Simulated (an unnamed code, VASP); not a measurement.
# ReS2 in two plane-wave programs

Aim: how closely do two programs agree when they are given the same cell, functional and k mesh? The cell is taken from a series of runs on this material, whose earlier steps may have relaxed, scaled, displaced or heated it; both programs get it as it stands.

Method: plane waves, with VASP 6.6.1 beside it; PBE, in the unnamed code.

## 1. The structure

The cell holds 3 atoms: 1 Re and 2 S. Cell: a = 3.313 Å, b = 3.313 Å, c = 30.000 Å, α = 90.0°, β = 90.0°, γ = 120.0°. Vacuum lies along c.

## 2. VASP: zone-centre phonons, PBE

Second derivatives magnify differences that forces hide, and they need a tight electronic threshold.

Lines of VASP's logs that name or quote its potential files are left out.

Contents of INCAR:

```
SYSTEM = ReS2
PREC = Accurate
ENCUT = 600
EDIFF = 1E-08
NELM = 120
ISMEAR = 1
SIGMA = 0.15
LREAL = .FALSE.
ALGO = Normal
GGA = PE
NBANDS = 15
LASPH = .TRUE.
LORBIT = 11
LWAVE = .FALSE.
LCHARG = .FALSE.
ISIF = 2
IBRION = 8
GGA_COMPAT = .FALSE.
NELMDL = -8
KPAR = 2
```

Contents of POSCAR:

```
ReS2
1.0
    3.3130927299      0.0000000000      0.0000000000
   -1.6565463649      2.8692224692      0.0000000000
    0.0000000000      0.0000000000     30.0000000000
Re S
1 2
Direct
    0.3333333333      0.6666666667      0.3333333333
    0.6666666666      0.3333333334      0.3814109508
    0.6666666666      0.3333333334      0.2852557159
```

Contents of KPOINTS:

```
Automatic mesh
0
Gamma
18 18 1
0 0 0
```

PAW data sets: Re and S (PBE family, release 64).

Run with:

```
> mpirun -np 2 vasp_std
```

Numbers of over 12 decimals in the logs are rounded to 6 here.

What it wrote:

```text
[banner, memory and clock lines left out]
running    2 mpi-ranks, on    1 nodes
 distrk:  each k-point on    1 cores,    2 groups
 distr:  one band on    1 cores,    1 groups

 POSCAR found type information on POSCAR ReS
 POSCAR found :  2 types and       3 ions
 LDA part: xc-table for (Slater+PW92), standard interpolation
 POSCAR, INCAR and KPOINTS ok, starting setup
 FFT: planning ... GRIDC
 FFT: planning ... GRID_SOFT
 FFT: planning ... GRID
 WAVECAR not read
 entering main loop
       N       E                     dE             d eps       ncg     rms          rms(c)
DAV:   1     0.128046543309E+03    0.12805E+03   -0.64884E+03  1657   0.984E+02
DAV:   2    -0.795297857477E+01   -0.13600E+03   -0.12594E+03  1974   0.186E+02
DAV:   3    -0.221899397125E+02   -0.14237E+02   -0.13990E+02  1873   0.790E+01
DAV:   4    -0.225954779830E+02   -0.40554E+00   -0.39755E+00  1723   0.140E+01
DAV:   5    -0.226136488102E+02   -0.18171E-01   -0.14776E-01  1690   0.278E+00
DAV:   6    -0.226145290913E+02   -0.88028E-03   -0.86547E-03  1688   0.684E-01
DAV:   7    -0.226146277028E+02   -0.98612E-04   -0.98104E-04  1766   0.161E-01
DAV:   8    -0.226146296869E+02   -0.19842E-05   -0.19840E-05  1703   0.196E-02    0.332E+01
DAV:   9    -0.217310657998E+02    0.88356E+00   -0.47809E+00  2020   0.562E+01    0.115E+01
DAV:  10    -0.216188551327E+02    0.11221E+00   -0.21180E+00  1925   0.391E+01    0.992E+00
DAV:  11    -0.214448677241E+02    0.17399E+00   -0.30927E-01  1819   0.159E+01    0.131E+00
DAV:  12    -0.214416613789E+02    0.32063E-02   -0.54184E-02  2012   0.415E+00    0.322E-01
DAV:  13    -0.214407762417E+02    0.88514E-03   -0.43137E-03  1665   0.121E+00    0.120E-01
DAV:  14    -0.214407347186E+02    0.41523E-04   -0.21570E-04  1885   0.159E-01    0.884E-02
[...]
DAV:  23    -0.214409138150E+02   -0.19001E-05   -0.14315E-07  1400   0.105E-03    0.463E-04
DAV:  24    -0.214409163347E+02   -0.25197E-05   -0.53945E-08  1344   0.875E-04    0.348E-04
DAV:  25    -0.214409173782E+02   -0.10435E-05   -0.17363E-08  1288   0.108E-03    0.214E-04
DAV:  26    -0.214409178466E+02   -0.46841E-06   -0.85569E-09  1295   0.556E-04    0.113E-04
DAV:  27    -0.214409182582E+02   -0.41158E-06   -0.56444E-09  1180   0.415E-04    0.117E-04
DAV:  28    -0.214409184810E+02   -0.22281E-06   -0.33750E-09  1175   0.371E-04    0.859E-05
DAV:  29    -0.214409185290E+02   -0.47983E-07   -0.16003E-09  1164   0.296E-04    0.488E-05
DAV:  30    -0.214409185339E+02   -0.49176E-08   -0.12792E-09  1087   0.213E-04
   1 F= -.21440919E+02 E0= -.21439895E+02  d E =-.307141E-02
 Linear response reoptimize wavefunctions to high precision
DAV:   1    -0.214409185458E+02   -0.11901E-07   -0.12363E-09  1066   0.175E-04
DAV:   2    -0.214409185458E+02   -0.10004E-10   -0.11518E-09  1045   0.111E-04
DAV:   3    -0.214409185458E+02    0.24556E-10   -0.11418E-09  1136   0.118E-04
 Linear response DOF=           4
 Linear response progress:
  Degree of freedom:   1/  4
       N       E                     dE             d eps       ncg     rms          rms(c)
RMM:   1    -0.834770979523E-01   -0.83477E-01   -0.57798E+00  4933   0.155E+02
RMM:   2    -0.154429842710E+00   -0.70953E-01   -0.83324E-02 10657   0.243E+00    0.273E-01
RMM:   3    -0.154959237067E+00   -0.52939E-03   -0.21967E-03 11457   0.312E-01    0.161E-01
RMM:   4    -0.155398599171E+00   -0.43936E-03   -0.38937E-04 11516   0.180E-01    0.239E-02
RMM:   5    -0.155521133283E+00   -0.12253E-03   -0.27493E-05 12487   0.318E-02    0.698E-03
RMM:   6    -0.155538842193E+00   -0.17709E-04   -0.34018E-06 11093   0.204E-02    0.172E-03
RMM:   7    -0.155543157519E+00   -0.43153E-05   -0.58308E-07 12200   0.448E-03    0.548E-04
RMM:   8    -0.155541925285E+00    0.12322E-05   -0.86775E-08 12337   0.112E-03    0.207E-04
RMM:   9    -0.155541500418E+00    0.42487E-06   -0.18163E-07 11996   0.483E-04    0.782E-05
RMM:  10    -0.155541489532E+00    0.10886E-07   -0.10310E-07 12410   0.266E-04    0.342E-05
RMM:  11    -0.155541526031E+00   -0.36499E-07   -0.82894E-08 12876   0.197E-04    0.922E-06
RMM:  12    -0.155541574759E+00   -0.48728E-07   -0.85717E-09 12622   0.177E-04    0.218E-06
RMM:  13    -0.155541591922E+00   -0.17162E-07   -0.91863E-08 12924   0.169E-04    0.101E-06
RMM:  14    -0.155541593014E+00   -0.10918E-08   -0.16180E-07 12307   0.167E-04    0.720E-07
RMM:  15    -0.155541592813E+00    0.20041E-09   -0.99019E-08 11982   0.167E-04    0.356E-07
 first order change of Fermi-energy  -0.38703E-03
 force on displaced ion       1 direction 1 : -18.474  -0.000   0.000
 Linear response progress:
  Degree of freedom:   2/  4
       N       E                     dE             d eps       ncg     rms          rms(c)
RMM:   1    -0.141723663028E+00   -0.14172E+00   -0.64829E+00  1164   0.145E+02
RMM:   2    -0.199545408548E+00   -0.57822E-01   -0.65494E-02  2148   0.258E+00    0.252E-01
RMM:   3    -0.200643745834E+00   -0.10983E-02   -0.34768E-03  2467   0.405E-01    0.138E-01
RMM:   4    -0.200880757121E+00   -0.23701E-03   -0.45808E-04  2457   0.208E-01    0.327E-02
RMM:   5    -0.201111930995E+00   -0.23117E-03   -0.49899E-05  2774   0.477E-02    0.106E-02
RMM:   6    -0.201150456773E+00   -0.38526E-04   -0.29873E-05  2368   0.331E-02    0.380E-03
RMM:   7    -0.201170384862E+00   -0.19928E-04    0.26803E-06  2756   0.102E-02    0.393E-03
RMM:   8    -0.201164183158E+00    0.62017E-05    0.28554E-06  2533   0.459E-03    0.173E-03
RMM:   9    -0.201169400716E+00   -0.52176E-05   -0.18905E-05  2495   0.221E-03    0.295E-04
RMM:  10    -0.201167524676E+00    0.18760E-05   -0.71538E-07  2700   0.686E-04    0.237E-04
RMM:  11    -0.201167131390E+00    0.39329E-06   -0.40991E-06  2667   0.799E-04    0.160E-04
RMM:  12    -0.201167263432E+00   -0.13204E-06   -0.51192E-06  2833   0.305E-04    0.185E-04
RMM:  13    -0.201167102165E+00    0.16127E-06   -0.68135E-07  2840   0.312E-04    0.114E-04
RMM:  14    -0.201167282852E+00   -0.18069E-06   -0.33711E-07  2771   0.277E-04    0.161E-05
RMM:  15    -0.201167283962E+00   -0.11102E-08   -0.51673E-07  2831   0.211E-04    0.990E-06
RMM:  16    -0.201167293669E+00   -0.97071E-08   -0.27072E-07  2895   0.184E-04    0.170E-05
RMM:  17    -0.201167298812E+00   -0.51430E-08   -0.21450E-07  2847   0.192E-04    0.657E-06
RMM:  18    -0.201167277060E+00    0.21753E-07    0.14576E-09  2938   0.171E-04    0.573E-06
RMM:  19    -0.201167272920E+00    0.41395E-08    0.11543E-07  2854   0.169E-04    0.234E-06
RMM:  20    -0.201167269495E+00    0.34255E-08    0.10071E-07  2806   0.163E-04    0.174E-06
RMM:  21    -0.201167271925E+00   -0.24306E-08   -0.65538E-09  2768   0.164E-04    0.113E-06
 first order change of Fermi-energy   0.16681E-04
 force on displaced ion       1 direction 3 :  -0.000  -0.000 -23.995
 Linear response progress:
  Degree of freedom:   3/  4
       N       E                     dE             d eps       ncg     rms          rms(c)
RMM:   1    -0.994159000883E-01   -0.99416E-01   -0.36432E-02  7710   0.808E+00
RMM:   2    -0.938845253853E-01    0.55314E-02   -0.17629E-02  9193   0.196E+00    0.219E-01
RMM:   3    -0.949309198607E-01   -0.10464E-02   -0.80678E-03 10739   0.575E-01    0.109E-01
RMM:   4    -0.953123320883E-01   -0.38141E-03   -0.25658E-04  9278   0.168E-01    0.530E-02
RMM:   5    -0.957033651147E-01   -0.39103E-03   -0.11878E-04  9741   0.720E-02    0.109E-02
RMM:   6    -0.956633935992E-01    0.39972E-04   -0.66125E-06  9944   0.275E-02    0.704E-03
RMM:   7    -0.956256691147E-01    0.37724E-04    0.52358E-06 10437   0.110E-02    0.170E-03
RMM:   8    -0.956086834578E-01    0.16986E-04   -0.22132E-06 10977   0.412E-03    0.728E-04
RMM:   9    -0.956137745267E-01   -0.50911E-05   -0.62979E-07  9891   0.182E-03    0.895E-05
RMM:  10    -0.956150460591E-01   -0.12715E-05   -0.34680E-07 11591   0.599E-04    0.462E-05
RMM:  11    -0.956148027189E-01    0.24334E-06   -0.52015E-08 10997   0.259E-04    0.196E-05
RMM:  12    -0.956146905594E-01    0.11216E-06   -0.21883E-08 11635   0.169E-04    0.683E-06
RMM:  13    -0.956147483838E-01   -0.57824E-07   -0.20493E-09 11226   0.143E-04    0.445E-06
RMM:  14    -0.956147364339E-01    0.11950E-07   -0.30278E-08 11970   0.134E-04    0.944E-07
RMM:  15    -0.956147421133E-01   -0.56794E-08   -0.18212E-08 11928   0.131E-04    0.356E-07
 first order change of Fermi-energy   0.21341E-03
 force on displaced ion       2 direction 1 :  -9.212   0.000  -0.000
 Linear response progress:
  Degree of freedom:   4/  4
       N       E                     dE             d eps       ncg     rms          rms(c)
RMM:   1    -0.140258178768E+00   -0.14026E+00    0.47627E-02  1331   0.177E+01
RMM:   2    -0.150200508560E+00   -0.99423E-02   -0.45618E-02  2448   0.221E+00    0.411E-01
RMM:   3    -0.150842262252E+00   -0.64175E-03   -0.50889E-03  2245   0.616E-01    0.361E-01
RMM:   4    -0.151096693512E+00   -0.25443E-03   -0.50700E-04  2509   0.176E-01    0.135E-01
RMM:   5    -0.151344681487E+00   -0.24799E-03   -0.49612E-05  2108   0.918E-02    0.324E-02
RMM:   6    -0.151353325507E+00   -0.86440E-05   -0.53403E-06  2136   0.407E-02    0.743E-03
RMM:   7    -0.151340555400E+00    0.12770E-04   -0.81786E-06  2549   0.116E-02    0.233E-03
RMM:   8    -0.151340739254E+00   -0.18385E-06    0.22723E-07  2401   0.423E-03    0.150E-03
RMM:   9    -0.151345342708E+00   -0.46035E-05    0.11901E-07  2271   0.224E-03    0.578E-04
RMM:  10    -0.151349723569E+00   -0.43809E-05   -0.10193E-07  2730   0.922E-04    0.227E-04
RMM:  11    -0.151350269448E+00   -0.54588E-06    0.11879E-07  2479   0.546E-04    0.145E-04
RMM:  12    -0.151353104410E+00   -0.28350E-05    0.28130E-08  2643   0.798E-04    0.131E-04
RMM:  13    -0.151353630081E+00   -0.52567E-06   -0.10892E-07  2476   0.384E-04    0.541E-05
RMM:  14    -0.151354687158E+00   -0.10571E-05    0.61799E-08  2704   0.337E-04    0.529E-05
RMM:  15    -0.151354628722E+00    0.58436E-07    0.30307E-07  2475   0.282E-04    0.161E-05
RMM:  16    -0.151354515903E+00    0.11282E-06    0.62192E-08  2671   0.232E-04    0.124E-05
RMM:  17    -0.151354521053E+00   -0.51505E-08    0.11910E-07  2790   0.198E-04    0.127E-05
RMM:  18    -0.151354531426E+00   -0.10372E-07    0.12897E-07  2728   0.191E-04    0.700E-06
RMM:  19    -0.151354583572E+00   -0.52147E-07   -0.13026E-07  2740   0.176E-04    0.314E-06
RMM:  20    -0.151354626936E+00   -0.43364E-07    0.14317E-09  2855   0.172E-04    0.537E-06
RMM:  21    -0.151354615252E+00    0.11684E-07   -0.94524E-08  2686   0.170E-04    0.207E-06
RMM:  22    -0.151354612298E+00    0.29537E-08   -0.12336E-08  2790   0.167E-04    0.131E-06
 first order change of Fermi-energy   0.72434E+00
 force on displaced ion       2 direction 3 :  -0.000  -0.000 -15.037
 Linear response finished
```

OUTCAR, selected parts (step 2):

```text
ion  position               nearest neighbor table
   1  0.333  0.667  0.333-   3 2.40   3 2.40   3 2.40   2 2.40   2 2.40   2 2.40
   2  0.667  0.333  0.381-   1 2.40   1 2.40   1 2.40
   3  0.667  0.333  0.285-   1 2.40   1 2.40   1 2.40

  LATTYP: Found a hexagonal cell.
 ALAT       =     3.3130927299
 C/A-ratio  =     9.0549834990

 Subroutine GETGRP returns: Found 12 space group operations
 (whereof  6 operations were pure point group operations)

The static configuration has the point symmetry C_3v.
 The point group associated with its full space group is D_3h.

 Found     37 irreducible k-points:

   k-points           NKPTS =     37   k-points in BZ     NKDIM =     37   number of bands    NBANDS=     15

   dimension x,y,z NGX =    28 NGY =   28 NGZ =  240
   dimension x,y,z NGXF=    56 NGYF=   56 NGZF=  480

   ENCUT  =  600.0 eV  44.10 Ry    6.64 a.u.   6.62  6.62 59.92*2*pi/ulx,y,z

   NELECT =      19.0000    total number of electrons

 k-points in reciprocal lattice and weights: Automatic mesh
   0.00000000  0.00000000  0.00000000       0.003
   0.05555556  0.00000000  0.00000000       0.019
   0.11111111  0.00000000  0.00000000       0.019
   0.16666667  0.00000000  0.00000000       0.019
   0.22222222  0.00000000  0.00000000       0.019
   0.27777778  0.00000000  0.00000000       0.019
   0.33333333  0.00000000  0.00000000       0.019
   0.38888889  0.00000000  0.00000000       0.019
   0.44444444  0.00000000  0.00000000       0.019
[...]
0.33333333  0.27777778  0.00000000       0.037
   0.33333333  0.33333333  0.00000000       0.006

 average (electrostatic) potential at core
       1 -50.5744       2 -95.2794       3 -95.2794

  Total        0.1369310      0.1369310      0.1069240      0.0000000      0.0000000      0.0000000
  in kB        0.7692959      0.7692959      0.6007124      0.0000000      0.0000000      0.0000000
  external PRESSURE =       0.7131014 kB  Pullay stress =       0.0000000 kB

  energy-cutoff  :      600.00
  volume of cell :      285.18
      direct lattice vectors                 reciprocal lattice vectors
     3.313092730  0.000000000  0.000000000     0.301832783  0.174263239  0.000000000
    -1.656546365  2.869222469  0.000000000     0.000000000  0.348526477  0.000000000
     0.000000000  0.000000000 30.000000000     0.000000000  0.000000000  0.033333333

 POSITION                                       TOTAL-FORCE (eV/Angst)
 -----------------------------------------------------------------------------------
     -0.00000      1.91281     10.00000         0.000000     -0.000000      0.000000
      1.65655      0.95641     11.44233        -0.000000      0.000000      0.040538
      1.65655      0.95641      8.55767         0.000000     -0.000000     -0.040538
 -----------------------------------------------------------------------------------
    total drift:                                0.000000     -0.000000     -0.000002

 Eigenvectors and eigenvalues of the dynamical matrix
 ----------------------------------------------------

   1 f  =   11.737282 THz    73.747519 2PiTHz  391.513589 cm-1    48.541477 meV
             X         Y         Z           dx          dy          dz
     -0.000000  1.912815 10.000000    -0.000000   -0.000000   -0.000000
      1.656546  0.956407 11.442329     0.000000    0.000000   -0.707107
      1.656546  0.956407  8.557671     0.000000    0.000000    0.707107

   2 f  =   11.087973 THz    69.667792 2PiTHz  369.854982 cm-1    45.856153 meV
             X         Y         Z           dx          dy          dz
     -0.000000  1.912815 10.000000    -0.000000   -0.000000    0.506124
      1.656546  0.956407 11.442329     0.000000    0.000000   -0.609852
      1.656546  0.956407  8.557671     0.000000    0.000000   -0.609852

   3 f  =    9.729223 THz    61.130513 2PiTHz  324.531958 cm-1    40.236817 meV
             X         Y         Z           dx          dy          dz
     -0.000000  1.912815 10.000000    -0.309357   -0.400575    0.000000
      1.656546  0.956407 11.442329     0.372758    0.482670    0.000000
      1.656546  0.956407  8.557671     0.372758    0.482670    0.000000

   4 f  =    9.729223 THz    61.130513 2PiTHz  324.531958 cm-1    40.236817 meV
             X         Y         Z           dx          dy          dz
     -0.000000  1.912815 10.000000     0.400575   -0.309357   -0.000000
      1.656546  0.956407 11.442329    -0.482670    0.372758    0.000000
      1.656546  0.956407  8.557671    -0.482670    0.372758   -0.000000

   5 f  =    8.366971 THz    52.571227 2PiTHz  279.092097 cm-1    34.602994 meV
             X         Y         Z           dx          dy          dz
     -0.000000  1.912815 10.000000     0.000000    0.000000    0.000000
      1.656546  0.956407 11.442329     0.432201    0.559645    0.000000
      1.656546  0.956407  8.557671    -0.432201   -0.559645    0.000000

   6 f  =    8.366971 THz    52.571227 2PiTHz  279.092097 cm-1    34.602994 meV
             X         Y         Z           dx          dy          dz
     -0.000000  1.912815 10.000000    -0.000000   -0.000000    0.000000
      1.656546  0.956407 11.442329    -0.559645    0.432201   -0.000000
      1.656546  0.956407  8.557671     0.559645   -0.432201    0.000000

   7 f/i=    0.000208 THz     0.001305 2PiTHz    0.006928 cm-1     0.000859 meV
             X         Y         Z           dx          dy          dz
     -0.000000  1.912815 10.000000    -0.656765    0.559015   -0.000000
      1.656546  0.956407 11.442329    -0.272529    0.231967   -0.000000
      1.656546  0.956407  8.557671    -0.272529    0.231967   -0.000000

   8 f/i=    0.000208 THz     0.001305 2PiTHz    0.006928 cm-1     0.000859 meV
             X         Y         Z           dx          dy          dz
     -0.000000  1.912815 10.000000    -0.559015   -0.656765    0.000000
      1.656546  0.956407 11.442329    -0.231967   -0.272529    0.000000
      1.656546  0.956407  8.557671    -0.231967   -0.272529    0.000000

   9 f/i=    0.000239 THz     0.001502 2PiTHz    0.007975 cm-1     0.000989 meV
             X         Y         Z           dx          dy          dz
     -0.000000  1.912815 10.000000    -0.000000    0.000000    0.862461
      1.656546  0.956407 11.442329    -0.000000    0.000000    0.357884
      1.656546  0.956407  8.557671    -0.000000    0.000000    0.357884

 ELASTIC MODULI CONTR FROM IONIC RELAXATION (kBar)
 Direction    XX          YY          ZZ          XY          YZ          ZX
 --------------------------------------------------------------------------------
 XX        -151.6069    -43.2080   -202.5074     -0.0000      0.0000     -0.0000
 YY         -43.2080   -151.6069   -202.5074     -0.0000      0.0000      0.0000
 ZZ        -202.5074   -202.5074   -421.0073     -0.0000      0.0000      0.0000
 XY          -0.0000     -0.0000     -0.0000    -54.1994     -0.0000      0.0000
 YZ           0.0000      0.0000      0.0000     -0.0000   -229.0792     -0.0000
 ZX          -0.0000      0.0000      0.0000      0.0000     -0.0000   -185.5300
 --------------------------------------------------------------------------------
```

This run has no spin polarisation, so a moment on Re, if there is one, isn't seen. Its electron count is odd, so without a moment it is a metal by construction. The data set Re keeps the semicore shell frozen, which is cheaper and a little less accurate.

(Part 1 of 2 ends here.)

[Lines on the potential files, build, host, timing and source positions are cut from VASP's logs without a mark.]

[Logs are printed without paths, hosts, clocks, repeated set-up lines and the standing remarks that a program may print on its own settings, such as how far it seeks lower states.]

[Hosts, paths, dates, database ids (printed as entryN), source tags and the programs' standing remarks are cut or masked in the printed files.]

[VASP runs that did not converge can be left out without a line of their own.]
